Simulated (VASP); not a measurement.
# CoO: G0W0

CoO, Fm-3m (no. 225), 4 atoms in the cell. HSE06, GW; PAW potentials Co_GW, O_GW (PBE set).

GW scheme: G0W0; Iterations: 1; Orbital cutoff (eV): 500; Response cutoff (eV): 130; Empty bands, in units of the plane waves under the response cutoff: 0.8; Frequency points: 48.

## Input

INCAR.step1:
```
SYSTEM = CoO
PREC = Accurate ; ENCUT = 500
ISMEAR = 0 ; SIGMA = 0.05
LASPH = .TRUE. ; LREAL = .FALSE.
ISPIN = 2 ; MAGMOM = 2 -2 0 0
LORBIT = 11 ; LMAXMIX = 4
GGA = PE ; ALGO = Normal
EDIFF = 1E-5 ; LWAVE = .TRUE.
LCHARG = .FALSE. ; KPAR = 4
```

INCAR.step2, as INCAR.step1 but for:
```
- ALGO = Normal
- EDIFF = 1E-5
+ LHFCALC = .TRUE.
+ HFSCREEN = 0.2
+ PRECFOCK = Fast
+ ALGO = All
+ EDIFF = 1E-8
+ NELM = 150
+ ISEARCH = 1
+ ISTART = 1
```

INCAR.step3, as INCAR.step2 but for:
```
- ALGO = All
- NELM = 150
- ISEARCH = 1
+ ALGO = Exact
+ NELM = 1
+ NBANDS = 116
+ LOPTICS = .TRUE.
```

INCAR.step4, as INCAR.step3 but for:
```
- ALGO = Exact
- NELM = 1
- EDIFF = 1E-8
- LWAVE = .TRUE.
- LOPTICS = .TRUE.
+ ALGO = EVGW0
+ NBANDSGW = 23
+ ENCUTGW = 130
+ NOMEGA = 48
+ LWAVE = .FALSE.
+ NELMGW = 1
```

KPOINTS:
```
k-points
0
Gamma
  3 3 3
```

POSCAR:
```
CoO
1.0
    4.2630000000      2.1315000000      2.1315000000
    2.1315000000      4.2630000000      2.1315000000
    2.1315000000      2.1315000000      4.2630000000
Co O
2 2
Direct
    0.0000000000      0.0000000000      0.0000000000
    0.5000000000      0.5000000000      0.5000000000
    0.2500000000      0.2500000000      0.2500000000
    0.7500000000      0.7500000000      0.7500000000
```

Commands (each step's output is kept before the next begins):
```
cat potpaw_PBE.64/Co_GW/POTCAR potpaw_PBE.64/O_GW/POTCAR > POTCAR
cp INCAR.step1 INCAR
mpirun -np 4 vasp_std > vasp.out
cp INCAR.step2 INCAR
mpirun -np 4 vasp_std > vasp.out
cp INCAR.step3 INCAR
mpirun -np 4 vasp_std > vasp.out
cp INCAR.step4 INCAR
mpirun -np 4 vasp_std > vasp.out
```

## Result

- Quasiparticle gap on the mesh (eV): 3.81
- Gap of the starting point on the mesh (eV): 3.70
- Quasiparticle gap at the zone centre (eV): 4.82
- Starting gap at the zone centre (eV): 4.75
- Correction of the gap between the band edges on the mesh (eV): 0.11
- Shift of the valence top (eV): 0.46
- Shift of the conduction bottom (eV): 0.58

Levels near the gap, spin 1:

| k point | band | start (eV) | quasiparticle (eV) |
|---|---|---|---|
| 0 0 0 | 12 | 1.81 | 2.13 |
| 0 0 0 | 13 | 1.81 | 2.13 |
| 0 0 0 | 14 | 2.26 | 2.76 |
| 0 0 0 | 15 | 2.26 | 2.76 |
| 0 0 0 | 16 | 7.00 | 7.58 |
| 0 0 0 | 17 | 7.47 | 8.77 |
| 0 0 0 | 18 | 9.00 | 10.38 |
| 0 0 0 | 19 | 9.00 | 10.38 |
| 0.3333 0.3333 0 | 12 | 1.85 | 2.19 |
| 0.3333 0.3333 0 | 13 | 2.28 | 2.67 |
| 0.3333 0.3333 0 | 14 | 2.50 | 2.83 |
| 0.3333 0.3333 0 | 15 | 3.31 | 3.77 |
| 0.3333 0.3333 0 | 16 | 7.67 | 8.98 |
| 0.3333 0.3333 0 | 17 | 8.91 | 10.31 |
| 0.3333 0.3333 0 | 18 | 9.07 | 10.44 |
| 0.3333 0.3333 0 | 19 | 10.63 | 11.22 |

Levels near the gap, spin 2:

| k point | band | start (eV) | quasiparticle (eV) |
|---|---|---|---|
| 0 0 0 | 12 | 1.81 | 2.13 |
| 0 0 0 | 13 | 1.81 | 2.13 |
| 0 0 0 | 14 | 2.26 | 2.76 |
| 0 0 0 | 15 | 2.26 | 2.76 |
| 0 0 0 | 16 | 7.00 | 7.58 |
| 0 0 0 | 17 | 7.47 | 8.77 |
| 0 0 0 | 18 | 9.00 | 10.38 |
| 0 0 0 | 19 | 9.00 | 10.38 |
| 0.3333 0.3333 0 | 12 | 1.85 | 2.19 |
| 0.3333 0.3333 0 | 13 | 2.28 | 2.67 |
| 0.3333 0.3333 0 | 14 | 2.50 | 2.83 |
| 0.3333 0.3333 0 | 15 | 3.31 | 3.77 |
| 0.3333 0.3333 0 | 16 | 7.67 | 8.97 |
| 0.3333 0.3333 0 | 17 | 8.91 | 10.31 |
| 0.3333 0.3333 0 | 18 | 9.07 | 10.44 |
| 0.3333 0.3333 0 | 19 | 10.63 | 11.22 |

Limits: the gaps are those between levels on the mesh, so a band edge that lies off it isn't seen; an odd mesh misses the points of the zone boundary, where band edges often lie.

VASP 6.6.1 took 1317 s on 4 cores (Intel Xeon Platinum 8559C (Emerald Rapids)), a shared host.
